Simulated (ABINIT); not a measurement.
Crystal: TiO.

```
Ti O
1.0
     3.00939    0.00000    0.00000
     0.00000    3.00939    0.00000
     0.00000    0.00000    3.68042
Ti O
1 1
Direct
  0.00000 0.00000 0.00000
  0.00000 0.00000 0.50000
```

The cell was built by a generator and needn't be a form met in nature.

Base run:

```yaml
Program: ABINIT 10.8.3 (patched build)
Functional: PBEsol
Potentials_or_basis: JTH PAW PBE v2.0
Cutoff: 762 eV
k_mesh: 9 × 9 × 7
Occupations: fermi-dirac, width 0.05 eV
Spin: no spin polarisation
```

Its results: band gap on the k mesh none (metal or under the smearing width); pressure -3.5 GPa.

The run is repeated on the same cell with these changes: functional from PBEsol to PBE. What comes out?

Band gap on the k mesh none (metal or under the smearing width); pressure 0.0 GPa.

PBE binds less tightly than PBEsol, so the same cell stands under more pressure.

Caveats: semilocal functionals often make such compounds metallic where correlation or magnetic order opens a gap, which also shifts bond lengths; the atomic spheres overlap; the PAW data sets were made with another functional, which shifts forces and pressure a little (some runs).

Wall-clock times with 2 atoms in the input: PBE single point, 59 s; PBEsol single point, 69 s. They ran on one thread of Intel Xeon Platinum 8488C (Sapphire Rapids). Launch command: `abinit run.abi > log 2>&1`. Each time covers all that its run computed. The hosts were shared, so the times are rough.
